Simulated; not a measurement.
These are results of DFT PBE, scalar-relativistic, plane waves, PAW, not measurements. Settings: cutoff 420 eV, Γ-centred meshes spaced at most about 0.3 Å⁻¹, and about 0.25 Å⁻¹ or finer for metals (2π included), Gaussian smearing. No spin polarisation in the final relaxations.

Each of these unrelaxed guesses is relaxed in cell and atoms within its symmetry. A guess keeps its type if space group and coordination stay and the shape of the cell changes little (axis ratios within about 15 %, angles within 6°); the volume may change.

1. InGa2N3

Space group I4/mmm (No. 139). a = 3.532 Å, b = 3.532 Å, c = 14.985 Å, α = 90.00°, β = 90.00°, γ = 90.00°
```tsv
atom	site	symmetry	x	y	z
In	2a	4/mmm	0.0000	0.0000	0.0000
Ga	4e	4mm	0.5000	0.5000	0.1667
N	4e	4mm	0.5000	0.5000	0.3333
N	2b	4/mmm	0.5000	0.5000	0.0000
```

2. K3Mo2Rh

Space group P-62m (No. 189). a = 6.332 Å, b = 6.332 Å, c = 4.300 Å, α = 90.00°, β = 90.00°, γ = 120.00°
```csv
atom,site,symmetry,x,y,z
K,3g,m2m,0.5529,0.0000,0.5000
Mo,2c,-6..,0.3333,0.6667,0.0000
Rh,1a,-62m,0.0000,0.0000,0.0000
```

Q: Which keep their type?

A: Guess 1 keeps its type.

| guess | kept | start group | end group | V start (Å³/atom) | V end | b/a and c/a, end over start | nearest neighbours start | nearest neighbours end |
| --- | --- | --- | --- | --- | --- | --- | --- | --- |
| 1 | yes | I4/mmm | I4/mmm | 15.6 | 11.0 | 1.00, 0.99 | Ga 6, In 6, N 6 | Ga 6, In 6, N 6 |
| 2 | no | P-62m | P-62m | 24.9 | 21.5 | 1.00, 1.78 | K 8, Mo 6, Rh 12 | K 6, Mo 6, Rh 6 |

Neighbours count within 15 % of an atom's shortest distance; end groups are read at 0.02 Å (0.05 Å in metals).

Cells relaxed within their symmetry can be saddle points.

Of two of the runs behind this (PBE cell relaxation; inputs of 6 atoms), the shorter took 99 s of wall time and the longer 3.1 min, on one thread of Arm Neoverse V1 or Intel Xeon Platinum 8488C (Sapphire Rapids). Launch command: `dft run input.yaml --threads 1 --pin off --max-ram 2560MiB --backend cpu --events-out ev --progress --plain --runs-dir out`. The hosts were shared, so the times are rough. The program was a development build.
